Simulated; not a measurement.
**LuSi2N: a bulk modulus from differences**

The cell was found from a structure generator's guess, not taken from experiment.

Computed with DFT PBE, scalar-relativistic, plane waves, PAW. The final run on the 8-atom cell used 420 eV, a Γ-centred 8×8×6 mesh, 0.10 eV smearing and no spin polarisation.

```cif
data_structure
_symmetry_space_group_name_H-M 'Cmc2_1'
_symmetry_Int_Tables_number 36
_cell_length_a 3.7245
_cell_length_b 13.0054
_cell_length_c 5.5587
_cell_angle_alpha 90.000
_cell_angle_beta 90.000
_cell_angle_gamma 90.000
_cell_volume 269.26
loop_
_atom_site_label
_atom_site_type_symbol
_atom_site_symmetry_multiplicity
_atom_site_Wyckoff_symbol
_atom_site_fract_x
_atom_site_fract_y
_atom_site_fract_z
_atom_site_occupancy
Lu1 Lu 4 a 0.00000 0.84032 0.26755 1
Si1 Si 4 a 0.50000 0.93890 0.64726 1
Si2 Si 4 a 0.50000 0.66167 0.26567 1
N1 N 4 a 0.00000 0.55450 0.81952 1
```

The cell was set to several volumes, with shape and atoms relaxed at each where symmetry leaves them free. Pressure is positive in compression, and energies count from the lowest row.

| row | V (Å³/atom) | P (GPa) | ΔE (meV/atom) | gap on mesh (eV) |
| --- | --- | --- | --- | --- |
| 1 | 14.809 | 16.96 | 95.9 | 0.00 |
| 2 | 15.314 | 11.69 | 50.9 | 0.00 |
| 3 | 15.819 | ? | ? | ? |
| 4 | 16.324 | 3.29 | 5.1 | 0.00 |
| 5 | 16.829 | 0.00 | 0.0 | 0.00 |
| 6 | 17.333 | -2.78 | 4.5 | 0.00 |
| 7 | 17.838 | -5.08 | 16.9 | 0.00 |
| 8 | 18.511 | -7.46 | 43.4 | 0.10 |

**Question.** Find B = −V·ΔP/ΔV from rows 4 and 6 and from rows 1 and 2, and from the two its slope B′ and its value B0 at zero pressure.

**Answer.** Rows 4 and 6 give −(16.324 + 17.333)/2 × (-2.78 − (3.29))/(17.333 − 16.324) = 101.2 GPa at a mean pressure of 0.26 GPa. Rows 1 and 2 give −(14.809 + 15.314)/2 × (11.69 − (16.96))/(15.314 − 14.809) = 157.2 GPa at a mean pressure of 14.32 GPa. So B′ = (157.2 − 101.2)/(14.32 − (0.26)) = 3.98 and B0 = 101.2 − 3.98 × (0.26) = 100.2 GPa. A third-order Birch–Murnaghan fit to all the energies gives B0 = 99.3 GPa and B′ = 4.6.

**Question.** Estimate the pressure and energy of row 3.

**Answer.** From row 5, V0 = 16.829 × (1 + (0.00)/100.2) = 16.829 Å³/atom. Murnaghan's form P = (B0/B′)·[(V0/V)^B′ − 1] gives (100.2/3.98) × [(16.829/15.819)^3.98 − 1] = 7.03 GPa; the computed pressure is 7.16 GPa, so the estimate is off by -0.13 GPa. The work of compression from row 4, with the mean of the two pressures, gives ΔE = 5.1 + (7.03 + 3.29)/2 × (16.324 − 15.819)/160.2 × 1000 = 21.4 meV/atom (1 eV/Å³ = 160.2 GPa); the computed value is 21.4 meV/atom. It has no gap on its mesh.

The zero gap may come from the functional, which often closes small gaps, or the cell may be a true semimetal. All volumes keep the k mesh of the relaxed cell. A later test with randomly moved atoms came back to the same energy, though modes that don't fit the test's cell weren't probed.

Cost: 9 of the runs behind this (inputs of 8 atoms; 1 unconverged or failed) lasted 2.5 to 3.8 min of wall time each (median 2.8 min), on one thread of Intel Xeon 6975P-C (Granite Rapids). For example: PBE cell relaxation, 2.8 min; PBE fixed-volume relaxation (7 runs), 2.5 to 3.8 min each. Launch command: `dft run input.yaml --threads 1 --pin off --max-ram 2560MiB --backend cpu --events-out ev --progress --plain --runs-dir out`. This isn't a like-for-like benchmark. The hosts were shared, and the program was a development build.
